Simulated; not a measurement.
A trial form of Si3C4

All numbers below come from DFT PBE, scalar-relativistic, plane waves, PAW. Cutoff 420 eV, Gaussian smearing, Γ-centred meshes. Cell and atoms relax first on a coarse mesh, the cell is then made exact in the group found at 0.06 to 0.08 Å, and last on a converged mesh; the steps can't lower the symmetry of their start. No spin polarisation.

The guess for Si3C4 was proposed by analogy with related compounds (R3m, No. 160). Its size is a guess.

```cif
data_structure
_symmetry_space_group_name_H-M 'R3m:H'
_symmetry_Int_Tables_number 160
_cell_length_a 3.2265
_cell_length_b 3.2265
_cell_length_c 55.3427
_cell_angle_alpha 90.000
_cell_angle_beta 90.000
_cell_angle_gamma 120.000
_cell_volume 498.96
loop_
_atom_site_label
_atom_site_type_symbol
_atom_site_symmetry_multiplicity
_atom_site_Wyckoff_symbol
_atom_site_fract_x
_atom_site_fract_y
_atom_site_fract_z
_atom_site_occupancy
Si1 Si 3 a 0.33333 0.66667 0.23810 1
Si2 Si 3 a 0.00000 0.00000 0.28571 1
Si3 Si 3 a 0.66667 0.33333 0.04762 1
Si4 Si 3 a 0.33333 0.66667 0.09524 1
Si5 Si 3 a 0.66667 0.33333 0.19048 1
Si6 Si 3 a 0.00000 0.00000 0.14286 1
C1 C 3 a 0.00000 0.00000 0.25000 1
C2 C 3 a 0.00000 0.00000 0.00000 1
C3 C 3 a 0.66667 0.33333 0.01190 1
C4 C 3 a 0.66667 0.33333 0.29762 1
C5 C 3 a 0.33333 0.66667 0.05952 1
C6 C 3 a 0.00000 0.00000 0.10714 1
C7 C 3 a 0.33333 0.66667 0.20238 1
C8 C 3 a 0.66667 0.33333 0.15476 1
```

Formation energies are uncorrected and refer to the elements' standard structures at the same level.

Problem. What does it relax into?

Solution. The symmetry stays R3m (No. 160). The volume per atom shrinks by 16.8 %, from 11.9 to 9.9 Å³. The shortest distance goes from 1.98 Å (Si–C and C–C) to 1.54 Å (C–C). Conventional cell: a = 3.037 Å, c = 51.970 Å. Around Si on its first site lie 4 C at 1.87–1.89 Å; around Si on its second site lie 4 C at 1.88–1.89 Å; around Si on its third site lie 4 C at 1.87–1.89 Å; around Si on its fourth site lie 4 C at 1.87–1.89 Å; around C on its first site lie 4 Si at 1.87–1.89 Å; 9 more sites not described.

Space group R3m:H (No. 160). a = 3.037 Å, b = 3.037 Å, c = 51.970 Å, α = 90.00°, β = 90.00°, γ = 120.00°
```json
{"atom": "Si", "site": "3a", "symmetry": "3m", "x": "0.3333", "y": "0.6667", "z": "0.0933"}
{"atom": "Si", "site": "3a", "symmetry": "3m", "x": "0.6667", "y": "0.3333", "z": "0.0445"}
{"atom": "Si", "site": "3a", "symmetry": "3m", "x": "0.0000", "y": "0.0000", "z": "0.2885"}
{"atom": "Si", "site": "3a", "symmetry": "3m", "x": "0.3333", "y": "0.6667", "z": "0.2398"}
{"atom": "Si", "site": "3a", "symmetry": "3m", "x": "0.0000", "y": "0.0000", "z": "0.1421"}
{"atom": "Si", "site": "3a", "symmetry": "3m", "x": "0.6667", "y": "0.3333", "z": "0.1910"}
{"atom": "C", "site": "3a", "symmetry": "3m", "x": "0.6667", "y": "0.3333", "z": "0.0808"}
{"atom": "C", "site": "3a", "symmetry": "3m", "x": "0.0000", "y": "0.0000", "z": "0.0019"}
{"atom": "C", "site": "3a", "symmetry": "3m", "x": "0.0000", "y": "0.0000", "z": "0.3249"}
{"atom": "C", "site": "3a", "symmetry": "3m", "x": "0.0000", "y": "0.0000", "z": "0.0316"}
{"atom": "C", "site": "3a", "symmetry": "3m", "x": "0.3333", "y": "0.6667", "z": "0.2762"}
{"atom": "C", "site": "3a", "symmetry": "3m", "x": "0.6667", "y": "0.3333", "z": "0.2273"}
{"atom": "C", "site": "3a", "symmetry": "3m", "x": "0.3333", "y": "0.6667", "z": "0.1296"}
{"atom": "C", "site": "3a", "symmetry": "3m", "x": "0.0000", "y": "0.0000", "z": "0.1785"}
```

Problem. Give its energy and gap.

Solution. The formation energy is +0.052 eV/atom and the gap on the 12×12×12 mesh of the 14-atom cell is 1.08 eV.

It can't be a ground state, since the elements alone are lower.

The last run used Gaussian smearing of 0.02 eV. Kohn–Sham gaps at this level usually fall short of measured ones. The reference form of C is held partly by dispersion forces, which this level lacks. A later test with randomly moved atoms came back to the same energy, though modes that don't fit the test's cell weren't probed.

Of two of the runs behind this (PBE cell relaxation; inputs of 14 atoms), the shorter took 4 min of wall time and the longer 10 min, on one thread of AMD EPYC 7R43 (Zen 3). Launch command: `dft run input.yaml --threads 1 --pin off --max-ram 2560MiB --backend cpu --events-out ev --progress --plain --runs-dir out`. The hosts were shared, and the program was a development build.
